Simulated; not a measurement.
Energy ranking of LaTiH₃ structures

The calculation used DFT PBE, scalar-relativistic, plane waves, PAW. All cells share a 420 eV cutoff and Γ-centred k meshes spaced at most about 0.3 Å⁻¹ (about 0.25 or finer for metals, 2π included). No spin polarisation.

The zero of energy is the elements' standard structures at the same level (H₂ as a molecule); no fitted shifts are applied.

All energies are static (0 K, no zero-point motion). The comparison covers the computed candidates alone. With hydrogen, zero-point motion can shift formation energies by some tens of meV/atom.

Invented guesses were relaxed alike, and ends that match in structure were merged. ΔE counts from the first row. Coordination counts H atoms around La and Ti (those within 1.25 times the shortest such distance or 1.15 times the sum of covalent radii; a plus sign parts nearer from farther groups; the shortest distance is added where it is long for a bond). The ends were matched against large subsets of the Crystallography Open Database and the Materials Project, so a missing match doesn't prove that a structure is unreported.

```csv
#,reached from,type and space group,atoms,Å³/atom,coordination,ΔE (meV/atom),gap on mesh (eV),in databases
1,LuBPd3 type (Pm-3m),"cubic perovskite, Pm-3m (No. 221)",5,11.9,"La 12, Ti 6",0,0.00,no match
2,ZrPbO3 type (Amm2),Amm2 (No. 38),5,13.3,"La 4+2, Ti 1+4",143,0.00,no match
3,random cell,P4/mmm (No. 123),5,14.4,"La 2, Ti 8+8 from 2.9 Å",1029,0.00,no match
```

The lowest: Space group Pm-3m (No. 221), cubic, a = 3.899 Å. Around La lie 12 H at 2.76 Å and 8 Ti at 3.38 Å; around Ti lie 6 H at 1.95 Å and 8 La at 3.38 Å; around H lie 2 Ti at 1.95 Å, 4 La at 2.76 Å and 8 H at 2.76 Å. Its energy over the elements is −0.29 eV/atom. It lies below the elements, which doesn't yet make it stable against other compounds or structures. An observed structure of this formula, if there is one, may be missing.

Space group Pm-3m (No. 221). a = 3.899 Å, b = 3.899 Å, c = 3.899 Å, α = 90.00°, β = 90.00°, γ = 90.00°
```csv
atom,site,symmetry,x,y,z
La,1a,m-3m,0.0000,0.0000,0.0000
Ti,1b,m-3m,0.5000,0.5000,0.5000
H,3c,4/mm.m,0.0000,0.5000,0.5000
```

The second: Space group Amm2 (No. 38), orthorhombic, a = 3.342 Å, b = 6.461 Å, c = 6.166 Å. Around La lie 4 H at 2.25–2.33 Å, 2 H at 2.74 Å, 2 La at 3.34 Å, 2 Ti at 3.35 Å and 6 Ti at 3.64–3.66 Å; Ti is surrounded by 1 H at 1.76 Å, 4 H at 1.96 Å, 2 Ti at 3.34 Å, 2 La at 3.35 Å, 2 H at 3.49 Å and 6 La at 3.64–3.66 Å; H on a site of symmetry m has 1 H at 1.92 Å, 2 Ti at 1.96 Å, 1 La at 2.33 Å and 1 La at 2.74 Å; H on a site of symmetry mm2 is surrounded by 1 Ti at 1.76 Å and 2 La at 2.25 Å. Counting H atoms around La and Ti, the first has La 12, Ti 6 and the second has La 4+2, Ti 1+4. Cells relaxed within their symmetry can be saddle points. Some structure types and database cells were kept out of the candidates from the start, so a known form may be missing.
